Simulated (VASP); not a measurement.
A VASP 6.6.1 single-point calculation on K2S

INCAR

```
LREAL = .FALSE.
LASPH = .TRUE.
SIGMA = 0.02
ENCUT = 520
NSW = 0
ISMEAR = -1
NBANDS = 19
LCHARG = .FALSE.
NELM = 120
EDIFF = 1E-7
LWAVE = .FALSE.
PREC = Accurate
ISIF = 2
IBRION = -1
ALGO = Normal
METAGGA = RTPSS
```

KPOINTS

```
KPOINTS created by Atomic Simulation Environment
0
Gamma
6 6 6
0 0 0
```

POSCAR

```
S  K
 1.0000000000000000
     0.0000000000000000    3.7027568516259741    3.7027568516259741
     3.7027568516259741    0.0000000000000000    3.7027568516259741
     3.7027568516259741    3.7027568516259741   -0.0000000000000000
 S   K
   1   2
Cartesian
 -0.0000000000000000 -0.0000000000000000  0.0000000000000000
  1.8513784258129868  1.8513784258129868  1.8513784258129868
  5.5541352774389621  5.5541352774389621  5.5541352774389621
```

The recommended PBE PAW datasets give the neutral cell 24 valence electrons.

Command

```
mpirun -np 1 vasp_std
```

Task: Predict the outcome of this run.

Result: It converged. Results: gap between bands v and c on the k mesh 2.66 eV; least direct gap on the k mesh 2.85 eV; pressure 0.5 GPa. Band v is the last that the valence electrons fill when counted band by band, and c is the next.

OSZICAR

```
N       E                     dE             d eps       ncg     rms          rms(c)
DAV:   1     0.199506977585E+03    0.19951E+03   -0.10903E+04   928   0.143E+03
DAV:   2     0.244454750506E+02   -0.17506E+03   -0.16888E+03   992   0.471E+02
DAV:   3    -0.362919780219E+01   -0.28075E+02   -0.27356E+02  1168   0.175E+02
DAV:   4    -0.599486342803E+01   -0.23657E+01   -0.23534E+01  1120   0.442E+01
DAV:   5    -0.649633403466E+01   -0.50147E+00   -0.50060E+00  1176   0.158E+01    0.161E+02
DAV:   6    -0.113365455416E+02   -0.48402E+01   -0.25731E+02   683   0.215E+02    0.586E+01
DAV:   7    -0.118404117364E+02   -0.50387E+00   -0.27462E+00   989   0.114E+01    0.405E+01
DAV:   8    -0.118149651966E+02    0.25447E-01   -0.16780E-01   791   0.271E+00    0.212E+01
DAV:   9    -0.118487400394E+02   -0.33775E-01   -0.79742E-02   717   0.195E+00    0.311E+00
DAV:  10    -0.118590389583E+02   -0.10299E-01   -0.14043E-02   813   0.780E-01    0.705E-01
DAV:  11    -0.118620365545E+02   -0.29976E-02   -0.40936E-03   719   0.368E-01    0.833E-01
DAV:  12    -0.118638116837E+02   -0.17751E-02   -0.48203E-03   685   0.272E-01    0.106E-01
DAV:  13    -0.118639595239E+02   -0.14784E-03   -0.22344E-04   765   0.622E-02    0.197E-01
DAV:  14    -0.118641258761E+02   -0.16635E-03   -0.11034E-03   682   0.142E-01    0.120E-01
DAV:  15    -0.118641035764E+02    0.22300E-04   -0.23786E-05   744   0.394E-02    0.184E-02
DAV:  16    -0.118641030519E+02    0.52449E-06   -0.31751E-06   747   0.999E-03    0.108E-02
DAV:  17    -0.118641010230E+02    0.20290E-05   -0.21328E-06   732   0.100E-02    0.142E-03
DAV:  18    -0.118641010811E+02   -0.58108E-07   -0.14538E-07   780   0.289E-03
   1 F= -.11864101E+02 E0= -.11864101E+02  d E =-.313377E-11
```

Standard output (part)

```
POSCAR found type information on POSCAR S K
 POSCAR found :  2 types and       3 ions
 LDA part: xc-table for (None), standard interpolation
 POSCAR, INCAR and KPOINTS ok, starting setup
 WAVECAR not read
 entering main loop
```

On sound settings PBE gives a gap of 2.38 eV on its mesh and a pressure of 0.5 GPa for the intended cell.

Timing: the VASP run behind this (3 atoms in its input) took 2.3 min on one MPI rank of Intel Xeon Platinum 8488C. The host was shared with other jobs.
